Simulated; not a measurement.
## ⁷³Ge nuclear quadrupole resonance in LaGe2Pt2

Cell: a computed structure from the Materials Project (it need not be an observed phase) whose atoms were relaxed with PBE, the cell held.

Space group P2_1/c (No. 14); a = 9.8500, b = 4.4584, c = 8.8856 Å, β = 90.93°.

```
site  Wyckoff  site symmetry       x       y       z
  La       4e              1  0.7563  0.7448  0.8713
 Ge5       4e              1  0.0002  0.7578  0.1253
 Ge6       4e              1  0.6214  0.1943  0.6091
Pt13       4e              1  0.4996  0.6817  0.6405
Pt14       4e              1  0.8752  0.2564  0.1227
```

One atom of each set is listed.

Computed with an electronic-structure code: DFT, r2SCAN, plane waves and PAW, scalar-relativistic, 500 eV cutoff, Γ-centred 4×8×4 k-points, Fermi–Dirac smearing 0.05 eV.

⁷³Ge: I = 9/2, Q = -196.0 mb (year-2017 value). Static lattice, zero field.

(1) Predict the zero-field ⁷³Ge lines of each site.

Results:

(1) For I = 9/2 and η = 0 the lines are |C_Q|/24 times 1, 2, 3 and 4; η shifts the lowest up most. At large η the states mix, and weaker lines appear at sums of the main ones; lines under 5 % of the strongest are left out.

```
site  atoms  V_zz (10²¹ V/m²)  C_Q (MHz)     η        line frequencies (MHz)
 Ge5      4             -8.18       38.8  0.17        2.00, 3.13, 4.82, 6.45
 Ge6      4              3.16      -15.0  0.78  1.33, 1.65, 1.92, 2.37, 2.98
```

With no gap above 0.1 eV, as in a metal, the gradients converge slowly in k; expect changes of a tenth or more on a denser mesh. Without spin–orbit coupling the gradients at and beside Pt can be off by some per cent, at some sites by more.

The run behind this (20 atoms in its input) took 98 s (wall time) on 4 threads of Intel Xeon 6975P-C (Granite Rapids), with a peak memory of 4.7 GiB. Command: `dft run input.yaml --threads 4 --pin off --max-ram 8192MiB --backend cpu --events-out ev --progress --plain --runs-dir out`. The host was shared with other jobs. The program was a development build.
